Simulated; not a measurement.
# ZrC (F-43m) in the unnamed code: notebook, part 2 of 2

The unnamed code. The steps go on from the part before.

### 5 Relaxation of cell and atoms, B3LYP

input

```
crystal:
  lattice:
    - [0.0, 2.54552, 2.54552]
    - [2.54552, 0.0, 2.54552]
    - [2.54552, 2.54552, 0.0]
  atoms:
    - { symbol: Zr, position: [0.5, 0.5, 0.5] }
    - { symbol: C, position: [0.75, 0.75, 0.75] }
hamiltonian:
  xc: b3lyp
  pseudopotentials: { kind: paw }
kpoints:
  mp_grid: { grid: [5, 5, 5] }
scf:
  occupations: { method: fermi_dirac, width: 0.05 }
output:
  forces: true
  stress: true
  eigenvalues: true
relax:
  f_tol: 0.01
  max_steps: 40
  cell: { stress_tol: 0.05 }
```

Run time: 36 s. Hardware: 1 × NVIDIA H100 80GB HBM3 with 2 threads of AMD EPYC 7R13 (Zen 3), shared host; peak memory 1.7 GiB.

The run converged. Its results:

```
Free energy                            : -4448.1690 eV
Relaxed volume                         : 16.78 Å³/atom
Relaxed cell                           : a = 3.621 Å, b = 3.621 Å, c = 3.621 Å, α = 60.00°, β = 60.00°, γ = 60.00°
Space group after relaxing (to 0.05 Å) : F-43m (No. 216)
Energy gained by relaxing              : 2.4 meV/atom
Ionic steps                            : 4
Pressure after relaxing                : 0.0 GPa
Band gap on the k mesh                 : 1.95 eV, direct
```

The path:
| step | energy change (eV) | largest force (eV/Å) | volume (Å³) |
| --- | --- | --- | --- |
| 1 | 0.0000 | 0.0000 | 32.99 |
| 2 | -0.0028 | 0.0000 | 33.81 |
| 3 | -0.0040 | 0.0000 | 33.56 |
| 4 | -0.0047 | 0.0000 | 33.56 |

Final structure:
```xyz
2
Lattice="0.0000 2.5601 2.5601 2.5601 0.0000 2.5601 2.5601 2.5601 0.0000" Properties=species:S:1:pos:R:3 pbc="T T T"
Zr    2.5601    2.5601    2.5601
C     3.8402    3.8402    3.8402
```

Levels at points of the mesh, in eV from the valence-band top:
```csv
k point,band 4,band 5,band 6,band 7,band 8,band 9,band 10,band 11,band 12
"(0.00, 0.00, 0.00)",-27.31,-10.46,-2.15,-2.15,-2.15,4.73,4.73,5.02,10.19
```

Caveat: the k mesh is coarse (spacing up to 0.43 Å⁻¹), so the values aren't converged, least of all with exact exchange; odd divisions of the mesh miss points on the zone boundary, where band edges often lie, so the gap on the mesh can be too wide; the plane-wave basis is chosen anew once the cell has moved, so the energies of steps on either side of that aren't comparable; the PAW data sets come from PBE, with cores solved anew for the run's functional, which leaves a small shift of forces and pressure.

### 6 Relaxation of cell and atoms, HSE06

Changes to input since step 5:

```diff
@@ -9,3 +9,3 @@
 hamiltonian:
-  xc: b3lyp
+  xc: hse06
   pseudopotentials: { kind: paw }
```

Potentials or basis: unnamed-code PAW.

Output:

```text
GPUs: using 1 of 1 available (devices: 1).
Engine: dft, x86_64-unknown-linux-gnu
Pseudopotentials: kind: paw
Pseudopotential: Zr, paw, valence charge 12, recommended cutoff 420 eV (normal), Zr.paw
Pseudopotential: C, paw, valence charge 4, recommended cutoff 420 eV (normal), C.paw
Functional definition: HSE06
  parameter a = 0.25
  parameter omega = 0.11/bohr
  exchange = pbe_x - a*pbe_x_sr(omega) + a*exact_x_sr(omega)
  correlation = pbe_c
device memory: the entry about to start is reckoned to put 0.5 GiB on a device that reports 72.1 GiB free (of which the cap on the GPU budget leaves the run 18.0 GiB)
GPU FFT provider: cuFFT
GPU libraries: cuBLAS 13.8.2, cuFFT 12.4.0, cuSOLVER 12.3.4
Crystal: 2 atoms, lattice volume = 32.988 Å³
Basis set: ecut = 420 eV, 645 PW (Γ), exchange–correlation on 50×50×50 points (8 copies of the dense FFT grid, shifted against one another)
Bands: 12, of which v1, the nominal top of the filled ones, is band 8 counted from 1 (7 counted from 0)
Symmetry: 24 space group operations
Space group: F-43m (ITA 216), of the structure as read, at distance tolerance 3.2e-5 Å
k-points: 10 of 125 (time reversal used)
Non-local potential: Zr, projectors of the file, l = 0: 3, l = 1: 2, l = 2: 2, l = 3: 2
Non-local potential: C, projectors of the file, l = 0: 2, l = 1: 2, l = 2: 1
PAW form: soft (Blöchl's): semilocal exchange-correlation on the pseudo side does not see the compensation charge
PAW frozen core: Zr, regenerated for the run's functional, and the local potential with it (the file was generated under x = pbe(κ = 0.804, μ = 0.2195149727645171), c = pbe(β = 0.06672455060314922))
PAW frozen core: C, regenerated for the run's functional, and the local potential with it (the file was generated under x = pbe(κ = 0.804, μ = 0.2195149727645171), c = pbe(β = 0.06672455060314922))
PAW one-centre angular grid: Zr, 590 points (default); XC on 64 Gauss nodes
PAW one-centre angular grid: C, 110 points (default); XC on 64 Gauss nodes
Initial density: superposition of atomic densities (neutral atoms: chi_scale 0, normalization atom), corrected by the library's trained network
Initial wavefunctions: pseudopotential atomic-orbital guess
GPU buffer pool allocated for 15625 grid points (all kernels)
GPU transforms: local potential and band sums: pruned to the plane-wave sphere, on 25×25×25
Functional: x = pbe(κ = 0.804, μ = 0.2195149727645171), c = pbe(β = 0.06672455060314922), warm-up for x = pbe(κ = 0.804, μ = 0.2195149727645171) + 0.25 (exact − pbe) at short range (hse, ω = 0.20786987370883472 Å⁻¹), c = pbe(β = 0.06672455060314922); HSE06 as pw.x's `hse` composes it (authors' and Libxc's form: `xc: wpbeh`)
[... 184 lines left out ...]
basis re-selected at this cell: Δ(F+E_penalty+E_count) = +2.793e-4 eV, ΔP = -0.013 GPa vs the last step (what re-selecting the basis moved, of the pressure what is left beyond the Pulay correction that the steps carried, after the strain that the cell walked since its last selection, with what the two solves' SCF thresholds leave and, on support functions, any second-order correction that the steps lacked; it is no measure of the basis error at this ecutwfc). The dense FFT grid was sized anew with the basis: this SCF ran on 24×24×24 points, the steps before it on 25×25×25, so part of this shift can come from that change (see relax.cell in the input reference). This SCF's stress stands 2.12e-2 GPa from its target on what of the cell is left free (relax.cell.stress_tol is 5.00e-2 GPa) and its largest allowed force component is 2.22e-16 eV/Å (relax.f_tol is 1.00e-2 eV/Å): within both
hybrid SCF converged: 2 outer / 7 inner (+0 warm-up), last move |dexx| = 2.46e-12 eV, tail = 5.85e-12 eV
Stability not checked: this state was not tested for a lower state beside it, because the functional holds exact exchange (a hybrid, or Hartree-Fock), whose exchange loop this test does not read (fock_operator; see scf.lower_state_search)
Free energy (F): -4437.612658 eV
Frozen-core exchange: fock
Harris-Foulkes:  -4437.612658 eV  (|F-HF|=1.82e-12)
Internal energy: -4437.612658 eV  (E = F + TS)
E sigma→0 (E₀):  -4437.612658 eV
Entropy (-TS):   -0.000000 eV (-0.000 meV/atom)
Fermi energy:    10.820941 eV
--- Per-component energies (eV) ---
  E_band       = -134.854736
  E_kinetic    = 421.035378
  E_local      = -798.718104  (includes V_loc(G=0)·N_el)
  E_nonlocal   = 103.875321
  E_hartree    = 250.723102
  E_xc         = -169.070863
  E_vxc        = -200.229516  (∫ρ·V_xc dr)
  E_exx        = -40.082751  (= α·E_x^exact, valence–valence)
  E_paw        = -3055.251144  (= ΣΔE_a)
  E_vpaw       = -82.098540  (= ΣTr[D̂ρ^β])
  E_aug_tail   = 0.000027  (compensation charges beyond the density's cutoff)
  E_ewald      = -1149.712306
  E_core_change = -0.411318  (= ΣΔE_core)
  E_smearing   = -0.000000  (= −TS)
  E_closure    = 0.000000  (closes the sum)
  Σ components = -4437.612658   (vs F -4437.612658, Δ=0.00e0)
--- Forces (eV/Å), atoms counted from 1 ---
  atom   1  Zr    -0.00000000    -0.00000000    -0.00000000
  atom   2  C     -0.00000000     0.00000000     0.00000000
  max |Σ_I F_I| component: 1.11e-16 eV/Å
--- Stress (GPa, compression-positive) ---
       -0.021220      -0.000000      -0.000000
       -0.000000      -0.021220       0.000000
       -0.000000       0.000000      -0.021220
  P = ⅓ Tr σ = -0.0212 GPa (-0.212 kbar)
--- Band table (eV; the first three rows and the last of 10) ---
  k-point 0: bands = ["-40.8326", "-17.3336", "-17.3336", "-17.3336", "-0.7231", "7.8452", "7.8452", "7.8452", "14.5692", "14.5692", "14.5851", "20.1513"]
  k-point 1: bands = ["-40.8167", "-17.5204", "-17.3599", "-17.3599", "-0.1887", "7.3935", "8.1620", "8.1620", "14.2505", "14.2505", "16.0012", "19.4628"]
  k-point 2: bands = ["-40.7909", "-17.8105", "-17.4019", "-17.4019", "0.5670", "7.5961", "8.5260", "8.5260", "14.8706", "14.8706", "15.5603", "18.5647"]
  k-point 9: bands = ["-40.7752", "-17.7531", "-17.5958", "-17.4931", "1.0697", "7.3957", "8.7653", "10.0535", "12.1254", "14.4652", "16.1326", "17.7460"]
--- Relaxed structure (3 steps of the walk, 3 accepted, 1 SCFs on fresh bases) ---
  F+E_penalty+E_count = -4437.61265788 eV   max|allowed force component| = 2.220e-16 eV/Å   (the final SCF, on the basis selected at the relaxed cell)
  cell:  # Å, volume = 32.6964 Å³
    - [9.999667614557594e-34, 2.537989520487721, 2.537989520487721]
    - [2.537989520487721, 9.050654573430791e-33, 2.537989520487721]
    - [2.537989520487721, 2.537989520487721, 9.885021743817444e-33]
  atoms:
    - { symbol: Zr, position: [0.5, 0.5, 0.5] }
    - { symbol: C, position: [0.75, 0.75, 0.75] }
```

It took 38 s on 1 × NVIDIA H100 80GB HBM3 with 2 threads of AMD EPYC 7R13 (Zen 3), shared host; peak memory 1.7 GiB.

What came out:

| Item | Value |
| --- | --- |
| Free energy | -4437.6127 eV |
| Relaxed volume | 16.35 Å³/atom |
| Relaxed cell | a = 3.589 Å, b = 3.589 Å, c = 3.589 Å, α = 60.00°, β = 60.00°, γ = 60.00° |
| Space group after relaxing (to 0.05 Å) | F-43m (No. 216) |
| Energy gained by relaxing | 0.6 meV/atom |
| Ionic steps | 4 |
| Pressure after relaxing | 0.0 GPa |
| Band gap on the k mesh | 1.46 eV, direct |

Step by step:
```
step  energy change (eV)  largest force (eV/Å)  volume (Å³)
   1              0.0000                0.0000        32.99
   2             -0.0014                0.0000        32.56
   3             -0.0016                0.0000        32.70
   4             -0.0013                0.0000        32.70
```

Final structure:
```
Zr C
1.0
     0.00000    2.53799    2.53799
     2.53799    0.00000    2.53799
     2.53799    2.53799    0.00000
Zr C
1 1
Direct
  0.50000 0.50000 0.50000
  0.75000 0.75000 0.75000
```

Levels at points of the mesh, in eV from the valence-band top:
```
           k point  band 5  band 6  band 7  band 8  band 9  band 10  band 11  band 12
(0.00, 0.00, 0.00)  -10.79   -2.22   -2.22   -2.22    4.51     4.51     4.52    10.09
```

Caveat: the k mesh is coarse (spacing up to 0.43 Å⁻¹), so the values aren't converged, least of all with exact exchange; odd divisions of the mesh miss points on the zone boundary, where band edges often lie, so the gap on the mesh can be too wide; the plane-wave basis is chosen anew once the cell has moved, so the energies of steps on either side of that aren't comparable; the PAW data sets come from PBE, with cores solved anew for the run's functional, which leaves a small shift of forces and pressure. A k mesh can miss the band edges.

### 7 Overview

| task | level | spin | cell | k mesh | gap on the mesh (eV) | pressure (GPa) | relaxed volume (Å³/atom) |
| --- | --- | --- | --- | --- | --- | --- | --- |
| relaxation of cell and atoms | PBE0 | off | relaxed | 5 × 5 × 5 | 2.13 | 0.0 | 16.35 |
| single point | PBE0 | SOC, no magnetisation | as given | 4 × 4 × 4 | 1.50 | -2.4 | - |
| relaxation of cell and atoms | PBEsol0 | off | relaxed | 5 × 5 × 5 | 2.06 | 0.0 | 16.08 |
| relaxation of cell and atoms | B3LYP | off | relaxed | 5 × 5 × 5 | 1.95 | 0.0 | 16.78 |
| relaxation of cell and atoms | HSE06 | off | relaxed | 5 × 5 × 5 | 1.46 | 0.0 | 16.35 |

Alike in all rows: potentials or basis unnamed-code PAW; cutoff (eV) 420; smearing fermi-dirac 0.05 eV; the mesh is coarse, so values aren't converged.

Caveats: all runs use coarse meshes; the PAW data sets come from PBE, with cores solved anew for the run's functional, which leaves a small shift of forces and pressure; odd divisions of the mesh miss points on the zone boundary, where band edges often lie, so the gap on the mesh can be too wide (some runs); the plane-wave basis is chosen anew once the cell has moved, so the energies of steps on either side of that aren't comparable (some runs); the thresholds are loose for stress (some runs).

Absolute energies hang on the potentials; compare differences alone.
